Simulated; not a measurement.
Si, beta-Sn type: geometry optimisation

These are results of DFT, revPBE, plane waves (420 eV) with PAW, scalar-relativistic, not measurements. The PAW files were generated under PBE, with cores re-solved for the functional.

k-point mesh 13×13×9, Fermi-Dirac smearing 0.1 eV, no spin polarisation. Cell and atoms relax.

Starting structure:

```xyz
2
Lattice="-2.4350 2.4350 1.3295 2.4350 -2.4350 1.3295 2.4350 2.4350 -1.3295" Properties=species:S:1:pos:R:3 pbc="T T T"
Si    0.0000    0.0000    0.0000
Si    0.0000    2.4350    0.6648
```

Q: The pressure at the start is -1.7 GPa. By how much does the volume change?

A: From 15.77 to 15.51 Å³ per atom, -1.6 %. The final cell has a = 4.821 Å, c = 2.670 Å (c/a = 0.554).

Q: How much energy does the relaxation gain?

A: 2.1 meV per atom.

Path of the relaxation (the plane waves are chosen anew near the end, which can shift the energy a little):

```json
{"step": "0", "E − E(final) (meV/atom)": "2.13", "V (Å³/atom)": "15.766", "P (GPa)": "-1.74", "max force (eV/Å)": "0.002"}
{"step": "1", "E − E(final) (meV/atom)": "0.30", "V (Å³/atom)": "15.544", "P (GPa)": "-0.28", "max force (eV/Å)": "0.002"}
{"step": "2", "E − E(final) (meV/atom)": "0.02", "V (Å³/atom)": "15.493", "P (GPa)": "0.11", "max force (eV/Å)": "0.001"}
{"step": "3", "E − E(final) (meV/atom)": "-0.03", "V (Å³/atom)": "15.505", "P (GPa)": "0.06", "max force (eV/Å)": "0.000"}
{"step": "4", "E − E(final) (meV/atom)": "-0.03", "V (Å³/atom)": "15.514", "P (GPa)": "0.00", "max force (eV/Å)": "0.000"}
{"step": "5", "E − E(final) (meV/atom)": "0.00", "V (Å³/atom)": "15.514", "P (GPa)": "0.00", "max force (eV/Å)": "0.000"}
```

The k-point mesh keeps fewer symmetry operations than the starting structure has, so the cell can leave it.

The revPBE relaxation behind this (2 atoms in its input) took 13 s of wall time on 2 threads (processor not recorded). The program was a development build.
